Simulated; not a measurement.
An input:

```yaml
crystal:
  lattice:
    - [3.5561452287, -2.1274589715, 0.0]
    - [3.5561452287, 2.1274589715, 0.0]
    - [0.0, 0.0, 8.7699810166]
  atoms:
    - { symbol: Br, position: [0.8608174711, 0.1391825289, 0.1157818195] }
    - { symbol: Br, position: [0.6391825289, 0.3608174711, 0.6157818195] }
    - { symbol: Br, position: [0.1391825289, 0.8608174711, 0.8842181805] }
    - { symbol: Br, position: [0.3608174711, 0.6391825289, 0.3842181805] }
hamiltonian:
  xc: r2scan
  pseudopotentials:
    kind: paw
    paw:
      Br: "pseudopotentials/Br.paw"
basis:
  ecutwfc: 500
  fft_grid_basis: typed
kpoints:
  mp_grid: { grid: [2, 2, 1], shift: [0, 0, 0] }
magnetization:
  spin_polarized: false
scf:
  occupations: { method: fermi_dirac, width: 0.05 }
  lower_state_search: "off"
output:
  stress: true
  write_density: true
  write_potential: true
  elf: true
  volumetric_format: npy
```

and its output:

```
Engine: dft, aarch64-unknown-linux-gnu
Pseudopotentials: kind: paw
Pseudopotential: Br, paw, valence charge 7, recommended cutoff 500 eV (meta_gga) 
Functional definition: r2SCAN
  parameter k0 = 0.174
  parameter k1 = 0.065
  parameter a1 = 4.9479
  exchange = r2scan_x(k0 = k0, k1 = k1, a1 = a1)
  correlation = r2scan_c
Crystal: 4 atoms, lattice volume = 132.700 Å³
Basis set: ecut = 500 eV, 3373 PW (Γ), exchange–correlation on 128×128×256 points (64 copies of the dense FFT grid, shifted against one another)
Bands: 18, of which v1, the nominal top of the filled ones, is band 14 counted from 1 (13 counted from 0)
Symmetry: 8 space group operations
Space group: Cmce (ITA 64), of the structure as read, at distance tolerance 5.1e-5 Å
k-points: 3 of 4
Non-local potential: Br, projectors of the file, l = 0: 2, l = 1: 2, l = 2: 2
PAW form: soft (Blöchl's): semilocal exchange-correlation on the pseudo side does not see the compensation charge
PAW frozen core: Br, regenerated for the run's functional (the file was generated under x = pbe(κ = 0.804, μ = 0.2195149727645171), c = pbe(β = 0.06672455060314922))
PAW one-centre angular grid: Br, 302 points (default); XC on 160 Gauss nodes
Initial density: superposition of atomic densities (neutral atoms: chi_scale 0, normalization atom), corrected by the library's trained network
Initial wavefunctions: pseudopotential atomic-orbital guess
Functional: x = r2scan, c = r2scan; τ floored in thin density (d = 2e-4 eV/Å³)
SCF iter   1: F=-11171.608191 eV  HF=-11171.595581 eV  |F-HF|=1.26e-2  |Δ(HF+E_count)|=         —  Δρ=2.45e-3  dr2=5.59e-3  dr2_τ=2.98e-2  ethr=1.77e-3  ⟨swp⟩=7.3  Hψ=348  notcnv=0
SCF iter   2: F=-11171.609494 eV  HF=-11171.609119 eV  |F-HF|=3.75e-4  |Δ(HF+E_count)|=   1.35e-2  Δρ=1.39e-3  dr2=1.85e-3  dr2_τ=4.31e-5  ethr=1.99e-5  ⟨swp⟩=2.0  Hψ=143  notcnv=0
SCF iter   3: F=-11171.609669 eV  HF=-11171.609639 eV  |F-HF|=2.96e-5  |Δ(HF+E_count)|=   5.20e-4  Δρ=1.80e-4  dr2=6.07e-5  dr2_τ=2.88e-6  ethr=6.60e-6  ⟨swp⟩=2.0  Hψ=108  notcnv=0
SCF iter   4: F=-11171.609782 eV  HF=-11171.609777 eV  |F-HF|=5.52e-6  |Δ(HF+E_count)|=   1.38e-4  Δρ=6.85e-5  dr2=9.26e-6  dr2_τ=2.47e-7  ethr=2.17e-7  ⟨swp⟩=3.0  Hψ=104  notcnv=0
SCF iter   5: F=-11171.609784 eV  HF=-11171.609784 eV  |F-HF|=1.98e-7  |Δ(HF+E_count)|=   6.55e-6  Δρ=9.65e-6  dr2=1.58e-7  dr2_τ=9.12e-9  ethr=3.31e-8  ⟨swp⟩=3.0  Hψ=96  notcnv=0
SCF iter   6: F=-11171.609784 eV  HF=-11171.609784 eV  |F-HF|=9.71e-9  |Δ(HF+E_count)|=   2.19e-7  Δρ=2.64e-6  dr2=9.09e-9  dr2_τ=2.18e-10  ethr=3.57e-10  ⟨swp⟩=10.3  Hψ=438  notcnv=0
SCF 1 converged in 6 iterations: F = -11171.609784 eV  dr2 = 9.09e-9
SCF converged after 6 iterations
Free energy (F): -11171.609784 eV
Harris-Foulkes:  -11171.609784 eV  (|F-HF|=9.71e-9)
Internal energy: -11171.609784 eV  (E = F + TS)
E sigma→0 (E₀):  -11171.609784 eV
Entropy (-TS):   -0.000000 eV (-0.000 meV/atom)
Fermi energy:    2.286860 eV
--- Per-component energies (eV) ---
  E_band       = -122.380472
  E_kinetic    = 527.635181
  E_local      = -925.305364  (includes V_loc(G=0)·N_el)
  E_nonlocal   = 279.502804
  E_hartree    = 233.265506
  E_xc         = -995.890738
  E_vxc        = -449.312958  (∫ρ·V_xc dr)
  E_paw        = -9082.404642  (= ΣΔE_a)
  E_vpaw       = -44.401338  (= ΣTr[D̂ρ^β])
  E_aug_tail   = -0.000000  (compensation charges beyond the density's cutoff)
  E_vtau       = 22.969329  (kinetic-family band-sum trace: ∫τ·v_τ [+ j·A + Jᵃ·Aᵃ] dr)
  E_ewald      = -1207.779756
  E_core_change = -0.632775  (= ΣΔE_core)
  E_smearing   = -0.000000  (= −TS)
  E_closure    = 0.000000  (closes the sum)
  Σ components = -11171.609784   (vs F -11171.609784, Δ=0.00e0)
--- Stress (GPa, compression-positive) ---
        1.708969       0.000000       0.000000
        0.000000      -0.415892       0.000000
        0.000000       0.000000      -2.475593
  P = ⅓ Tr σ = -0.3942 GPa (-3.942 kbar)
--- Band table (eV) ---
  k-point 0: bands = ["-14.9932", "-14.4802", "-12.4847", "-11.4573", "-3.7626", "-2.3057", "-0.7659", "-0.5369", "-0.5135", "-0.2075", "0.2246", "0.9749", "1.1025", "1.4605", "3.1387", "4.1701", "7.9111", "8.5776"]
  k-point 1: bands = ["-14.5290", "-14.5290", "-12.0007", "-12.0007", "-3.6213", "-3.6213", "-1.4204", "-1.4204", "-0.7071", "-0.7071", "0.2344", "0.2344", "0.9169", "0.9169", "4.1271", "4.1271", "8.9259", "8.9259"]
  k-point 2: bands = ["-14.8007", "-14.3441", "-12.3145", "-11.4251", "-3.5710", "-2.4681", "-2.3191", "-1.4399", "-1.0660", "-0.6675", "-0.2845", "0.0832", "0.8890", "1.2214", "3.1579", "3.9816", "9.0596", "9.6446"]
```

Launched by

```sh
dft run input.yaml --threads 2 --pin off --max-ram 5120MiB --backend cpu --events-out ev --progress --plain --runs-dir out
```

On 2 threads of Arm Neoverse V2 (shared host) this took about 2.2 s of wall time and 4.2 s of CPU time, with 0.56 GiB at the peak.
